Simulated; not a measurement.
**Nb, fcc: geometry optimisation**

All numbers below come from DFT, LDA (PW92), plane waves (420 eV) with PAW, scalar-relativistic. The PAW files were generated under PBE, with cores re-solved for the functional.

k-point mesh 13×13×13, Fermi-Dirac smearing 0.1 eV, no spin polarisation. Cell and atoms relax.

Starting structure:

```cif
data_structure
_symmetry_space_group_name_H-M 'P 1'
_symmetry_Int_Tables_number 1
_cell_length_a 2.9403
_cell_length_b 2.9403
_cell_length_c 2.9403
_cell_angle_alpha 60.000
_cell_angle_beta 60.000
_cell_angle_gamma 60.000
_cell_volume 17.98
loop_
_atom_site_label
_atom_site_type_symbol
_atom_site_fract_x
_atom_site_fract_y
_atom_site_fract_z
_atom_site_occupancy
Nb1 Nb 0.00000 0.00000 0.00000 1
```

What cell does the relaxation end in?

Fm-3m with a = 4.142 Å; 17.77 Å³ per atom against 17.98 at the start (-1.1 %).

How much energy does the relaxation gain?

1.3 meV per atom.

Path of the relaxation (the plane waves are chosen anew near the end, which can shift the energy a little):

```json
{"step": "0", "E − E(final) (meV/atom)": "1.33", "V (Å³/atom)": "17.975", "P (GPa)": "-2.06", "max force (eV/Å)": "0.000"}
{"step": "1", "E − E(final) (meV/atom)": "-0.02", "V (Å³/atom)": "17.776", "P (GPa)": "-0.07", "max force (eV/Å)": "0.000"}
{"step": "2", "E − E(final) (meV/atom)": "-0.02", "V (Å³/atom)": "17.769", "P (GPa)": "0.00", "max force (eV/Å)": "0.000"}
{"step": "3", "E − E(final) (meV/atom)": "0.00", "V (Å³/atom)": "17.769", "P (GPa)": "0.00", "max force (eV/Å)": "0.000"}
```

Time and hardware: the run behind this took 2.1 s of wall time on 2 threads of Arm Neoverse V2. The host was shared, so the time is rough. The program was a development build.
